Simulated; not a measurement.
# Structure optimisation: zirconium, diamond

Method: DFT, LDA (PW92), plane waves (420 eV) with PAW, scalar-relativistic. The PAW files were generated under PBE, with cores re-solved for the functional.

k-point mesh 9×9×9, Fermi-Dirac smearing 0.1 eV, no spin polarisation. Cell and atoms relax.

Starting structure:

```yaml
crystal:
  lattice:
    - [0.0, 3.1558057739, 3.1558057739]
    - [3.1558057739, 0.0, 3.1558057739]
    - [3.1558057739, 3.1558057739, 0.0]
  atoms:
    - { symbol: Zr, position: [0.125, 0.125, 0.125] }
    - { symbol: Zr, position: [0.875, 0.875, 0.875] }
hamiltonian:
  xc: lda
  pseudopotentials:
    kind: paw
    paw:
      Zr: "pseudopotentials/Zr.paw"
basis:
  ecutwfc: 420
  fft_grid_basis: typed
kpoints:
  mp_grid: { grid: [9, 9, 9], shift: [0, 0, 0] }
magnetization:
  spin_polarized: false
scf:
  occupations: { method: fermi_dirac, width: 0.1 }
relax:
  max_steps: 60
  f_tol: 0.01
  cell: {}
output:
  write_density: true
  write_potential: true
  elf: true
  volumetric_format: npy
```

Problem. What cell does the relaxation end in?

Solution. Fd-3m with a = 6.054 Å; 27.74 Å³ per atom against 31.43 at the start (-11.7 %).

Problem. How much energy does the relaxation gain?

Solution. 52.4 meV per atom.

The run behind this (2 atoms in its input) took 4.3 s on 2 threads (processor not recorded). The program was a development build.
